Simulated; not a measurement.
## antifluorite-structured Th2Ge

Computed with an electronic-structure code (plane waves, PAW, 420 eV cutoff): PBEsol, scalar-relativistic, no spin polarisation, Γ-centred 8×8×8 mesh, 0.05 eV Gaussian smearing. The datasets are the program's generated set soft_2.

```cif
data_structure
_symmetry_space_group_name_H-M 'P 1'
_symmetry_Int_Tables_number 1
_cell_length_a 4.9648
_cell_length_b 4.9648
_cell_length_c 4.9648
_cell_angle_alpha 60.000
_cell_angle_beta 60.000
_cell_angle_gamma 60.000
_cell_volume 86.54
loop_
_atom_site_label
_atom_site_type_symbol
_atom_site_fract_x
_atom_site_fract_y
_atom_site_fract_z
_atom_site_occupancy
Th1 Th 0.25000 0.25000 0.25000 1
Th2 Th 0.75000 0.75000 0.75000 1
Ge1 Ge 0.00000 0.00000 0.00000 1
```

The structure was built from a prototype; whether the compound forms in it isn't claimed.

Path: Γ–X–U | K–Γ–L–W–X, with Γ = (0.000, 0.000, 0.000), X = (0.500, 0.000, 0.500), U = (0.625, 0.250, 0.625), K = (0.375, 0.375, 0.750), L = (0.500, 0.500, 0.500), W = (0.500, 0.250, 0.750) in reciprocal vectors of the calculation's cell.

Question: Is it a metal or an insulator, and if it has a gap, where are the band edges on this path?

Answer: A metal: bands cross the Fermi level.

Bands as a text map, energy in eV from the Fermi level (dashes), each leg drawn with the same width:
```
  1.71 |****************************  ****** ***********
  1.50 |  * ************  ****   ** **      ************
  1.29 |  *****    *********      ** *    ***     ***   
  1.07 |   ***        *****        ** *  * *******      
  0.86 |     **          ****       ** *****            
  0.64 |    *  ***********           ** **        ******
  0.43 |              ****             ***********      
  0.21 |   *         *   **        **    ****** *       
  0.00 |------------*---*-***--------*-************-----
 -0.21 |     *     *  **          *   **         * *    
 -0.43 |  *       *  *     *         *  *     ***** *   
 -0.64 |    * *  * **        *      *    *   *    ****  
 -0.86 | * * ******              *        * *       ****
 -1.07 |*    ** **        *** ***  *       *         ** 
 -1.29 |  * *  *******   *                            **
 -1.50 |   *  * ** ** ***   **    *                  *  
 -1.71 |***       *  ***     *****                  *   
 -1.93 |     *     *    *                          *    
 -2.14 |            **                     ********     
 -2.36 |    *         ** **           *****       *     
 -2.57 |                ** *         * *****     *      
 -2.79 |   *              *           *   ****  *       
 -3.00 |                **  *       **       ****       
 -3.21 |  *                *       *                    
 -3.43 |              **  * **    * *            *      
 -3.64 |**           *     * *******              *     
 -3.86 | *         **       **                     *    
 -4.07 |  *      **                                 **  
        Γ      X      UK       Γ       L       W       X
```

These numbers lack spin–orbit coupling.

Run time: the PBEsol single point behind this (3 atoms in its input) took 5.8 s (wall time) on 4 threads of Arm Neoverse V1. Launch command: `dft run input.yaml --threads 4 --pin off --max-ram 4096MiB --backend cpu --events-out ev --progress --plain --runs-dir out`. The host was shared with other jobs. The program was a development build.
